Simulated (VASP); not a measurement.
Here is a VASP 6.6.1 calculation.

File INCAR:

```
PREC = Accurate
ENCUT = 520
EDIFF = 1E-6
ISMEAR = 0
SIGMA = 0.04
LREAL = False
LASPH = True
NELM = 100
ALGO = Fast
ISIF = 2
LWAVE = False
LCHARG = False
LDIPOL = True
IDIPOL = 3
DIPOL = 0.5 0.5 0.335
GGA = PE
IVDW = 12
NBANDS = 19
```

The input KPOINTS:

```
regular mesh
0
Gamma
  12 12 1
```

Contents of POSCAR:

```
ZrSe2
1.0
    3.8141026579      0.0000000000      0.0000000000
   -1.9070513289      3.3031097944      0.0000000000
    0.0000000000      0.0000000000     26.5600000000
Se Zr
2 1
Direct
    0.3333333333      0.6666666667      0.2755657072
    0.6666666667      0.3333333333      0.3934050737
    0.0000000000      0.0000000000      0.3346003782
```

Potentials or basis: VASP PAW PBE potentials, release 64 (Se, Zr_sv).

Run with:

```console
$ cat potpaw_PBE.64/Se/POTCAR potpaw_PBE.64/Zr_sv/POTCAR > POTCAR
$ mpirun -np 1 vasp_std > vasp.out
```

(1) What does it give for the dispersion energy per atom?

(2) Estimate the band gap on the k mesh.

(3) Predict the largest force.

## Answers

(1) -0.266 eV.

(2) 0.58 eV, indirect (least direct gap 1.14 eV).

(3) 0.057 eV/Å.

The PBE+D3(BJ) single point behind this (3 atoms in its input) needed 3.2 min of wall time on one MPI rank of Intel Xeon Platinum 8488C (Sapphire Rapids). The host was shared with other jobs, which can slow a run.
